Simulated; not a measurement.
## Mo3Ir, before and after

The guess for Mo3Ir was made by a generator: ordered superstructure of bcc (P4/mmm, No. 123) (sublattice all; occupants of the shared sites, in ratio, Ir: 1, Mo: 3). The dimensions are guesses.

POSCAR.start

```
Mo Ir
1.0
     3.09100    0.00000    0.00000
     0.00000    3.09100    0.00000
     0.00000    0.00000    6.18201
Mo Ir
3 1
Direct
  0.50000 0.50000 0.75000
  0.00000 0.00000 0.50000
  0.50000 0.50000 0.25000
  0.00000 0.00000 0.00000
```

Method: DFT PBE, scalar-relativistic, plane waves, PAW. Cutoff 420 eV, Gaussian smearing, Γ-centred meshes. Cell and atoms relax first on a coarse mesh and then on a finer one. In between, the cell is made exact in the group found at 0.06 Å. In metals the finer mesh still leaves noise of several meV/atom or more. The steps can't lower the symmetry of their start. No spin polarisation in the relaxation; trial moments died out in a coarse test.

POSCAR.end

```
Mo Ir
1.0
     3.21832    0.00000    0.00000
     0.00000    3.21832    0.00000
     0.00000    0.00000    6.02280
Mo Ir
3 1
Direct
  0.50000 0.50000 0.74317
  0.00000 0.00000 0.50000
  0.50000 0.50000 0.25683
  0.00000 0.00000 0.00000
```

The symmetry stays P4/mmm (No. 123). The volume per atom grows by 5.6 %, from 14.8 to 15.6 Å³. The shortest distance goes from 2.68 Å (Mo–Ir and Mo–Mo) to 2.71 Å (Mo–Mo).

```yaml
Volume_per_atom: 15.60 Å³
Density: 12.78 g/cm³
Formation_energy: +0.11 eV/atom
Gap_on_the_14×14×8_mesh_of_the_4-atom_cell: 0 eV (a metal)
```

Formation energies are uncorrected and refer to the elements' standard structures at the same level. It can't be a ground state, since the elements alone are lower.

The last run used Gaussian smearing of 0.10 eV. Spin–orbit coupling, which can matter for Ir, is left out. A structure relaxed within its symmetry needn't be a true minimum. In all, the 3 runs took 110 s on 1 thread of Arm Neoverse V2, with other jobs on the host.
